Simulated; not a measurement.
# Lattice vibrations of MgZnO$_{2}$ at Γ

All numbers below come from DFT PBE, scalar-relativistic, plane waves, PAW. Settings: 420 eV plane-wave cutoff, Γ-centred 12×12×12 mesh, fixed occupations. No spin polarisation. Phonons by linear response, acoustic sum rule imposed.

The cell, relaxed at this level:
```
CELL_PARAMETERS angstrom
1.63441 0.94362 5.29837
-1.63441 0.94362 5.29837
0.00000 -1.88725 5.29837
ATOMIC_POSITIONS crystal
Mg 0.49860 0.49860 0.49860
Zn 0.00087 0.00087 0.00087
O 0.12643 0.12643 0.12643
O 0.62410 0.62410 0.62410
```

The cell was found from a structure generator's guess, not taken from experiment.

Question: Is this structure stable against zone-centre distortions?

Answer: Yes, at Γ: no optical mode is imaginary. Strains and other wave vectors aren't tested by this run.

Question: List the optical modes at Γ without the LO field (i marks imaginary ones).

Answer:
```csv
frequency (cm⁻¹),degeneracy,IR intensity of the level ((D/Å)²/amu)
118,2,0.05
319,1,1.89
361,2,18.63
454,1,14.00
502,2,13.60
525,1,0.04
```

The PBE phonon run behind this took 19 min on one thread of Intel Xeon at 2.7 GHz, with a peak memory of 1.9 GiB. Command: `dft run input.yaml --threads 1 --pin off --max-ram 2560MiB --backend cpu --events-out ev --progress --plain --runs-dir out`. The host was shared, so the time is rough. The program was a development build.
